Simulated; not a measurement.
Method: DFT PBE, scalar-relativistic, plane waves, PAW. Settings: cutoff 420 eV, Γ-centred meshes spaced at most about 0.3 Å⁻¹, and about 0.25 Å⁻¹ or finer for metals (2π included), Gaussian smearing. No spin polarisation.

All energies are static (0 K, no zero-point motion).

Task: Order these relaxed structures of NbMo2S6 by energy, lowest first, with the energy over the lowest of them.
A. Space group P-3m1 (No. 164), trigonal, a = 3.273 Å, c = 19.846 Å. Around Nb lie 6 S at 2.47 Å; Mo is surrounded by 6 S at 2.44 Å; around S on its first site lie 3 Mo at 2.44 Å; S on its second site is surrounded by 3 Mo at 2.44 Å; 1 more site not described.
B. Space group P-6m2 (No. 187), hexagonal, a = 3.240 Å, c = 22.520 Å. Nb has 6 S at 2.46 Å; around Mo lie 6 S at 2.43 Å; around S on its first site lie 3 Mo at 2.43 Å; around S on its second site lie 3 Nb at 2.46 Å; 1 more site not described.
C. Space group P-31m (No. 162), trigonal, a = 5.626 Å, c = 6.956 Å. Around Nb lie 6 S at 2.46 Å and 6 Mo at 3.25 Å; Mo is surrounded by 6 S at 2.44 Å, 3 Mo at 3.25 Å and 3 Nb at 3.25 Å; S has 2 Mo at 2.44 Å and 1 Nb at 2.46 Å.

Result: B (0 meV/atom), C (176 meV/atom), A (194 meV/atom). Counting S atoms around Mo and Nb (those within 1.25 times the shortest such distance or 1.15 times the sum of covalent radii, 1.27 where that leaves under three): B has Nb 6, Mo 6; C has Nb 6, Mo 6; A has Nb 6, Mo 6. All come from invented guesses.

For metals, differences of a few meV/atom aren't resolved. Weakly bound directions are ill-defined at this level, which has no dispersion term (P-6m2, P-31m, P-3m1), and this can change margins and order among such cells. In P-6m2, P-31m, P-3m1 an odd number of electrons in the primitive cell allows no gap without spin; a larger cell or a magnetic state could open one. Cells relaxed within their symmetry can be saddle points. Some candidate types were left out of the draw beforehand, so a known form may be missing.
